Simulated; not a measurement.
Cu Kα1 powder pattern (kinematic, no thermal factors).
```
2θ (°)  relative intensity
 14.51                   8
 16.06                  53
 21.70                   3
 21.72                   4
 28.47                  64
 29.26                  20
 32.45                  19
 32.85                 100
 33.57                  42
 35.73                   8
 38.43                   6
 40.99                   9
 41.89                  33
 41.91                  39
 43.70                  58
 43.72                  75
 44.24                  27
 44.28                  18
 44.53                   5
 47.62                  14
 47.65                  12
 49.56                   6
 49.92                  42
 51.17                   5
 51.40                  38
 51.91                  10
 51.94                   7
 52.78                   6
 54.20                   2
 54.22                   1
 56.15                   7
 58.14                   1
 58.16                   9
 58.58                   4
 58.91                   6
 60.81                   6
 61.50                  15
 62.89                   3
 63.20                   3
 64.38                   1
 66.38                   3
 67.96                   7
 68.77                   3
 68.79                   9
 68.82                   8
 68.84                   7
 68.88                  14
 68.91                  10
 69.09                   3
 70.49                   1
 70.55                   2
 71.46                   8
 71.48                   7
 72.99                   4
 73.37                   2
 74.16                   1
 74.22                   2
 74.88                   6
 74.90                   4
 75.25                   9
 75.28                   8
 75.63                   3
 75.69                   3
 75.82                   1
 75.88                   7
 78.31                   1
 78.40                   6
 80.39                   4
 80.49                   3
 80.57                   5
 80.61                   6
 80.84                   5
 82.65                   8
 84.56                   3
 84.98                   3
 85.71                   2
 85.75                   2
 87.14                  14
 87.22                  11
 87.38                   1
 88.15                   4
 88.16                   5
 88.63                   1
 88.90                   7
 89.38                   8
 89.39                  10
 89.66                   3
 89.72                   7
```

The pattern is computed from a structure relaxed with DFT PBE, scalar-relativistic, plane waves, PAW. No spin polarisation. Its elements are Ge, Ni, Pt.

Question: Give the structure.

Answer: NiGe2Pt.
Space group P2_1/m (No. 11). a = 5.513 Å, b = 3.651 Å, c = 6.099 Å, α = 90.00°, β = 90.05°, γ = 90.00°
```csv
atom,site,symmetry,x,y,z
Ni,2e,m,0.5041,0.7500,0.3058
Ge,2e,m,0.2085,0.7500,0.5845
Ge,2e,m,0.6732,0.7500,0.9091
Pt,2e,m,0.0001,0.7500,0.1976
```

A pattern alone doesn't exclude other cells with like lines; this is the one computed.

The cell was found from a structure generator's guess, not taken from experiment.

Wall time of the runs with 8 atoms in the input, where recorded: PBE single point, 2 min; PBE cell relaxation, 3 min. They ran on 4 threads of Arm Neoverse V1. Launch command: `dft run input.yaml --threads 4 --pin off --max-ram 8192MiB --backend cpu --events-out ev --progress --plain --runs-dir out`. Each time covers all that its run computed. The hosts were shared, and the program was a development build.
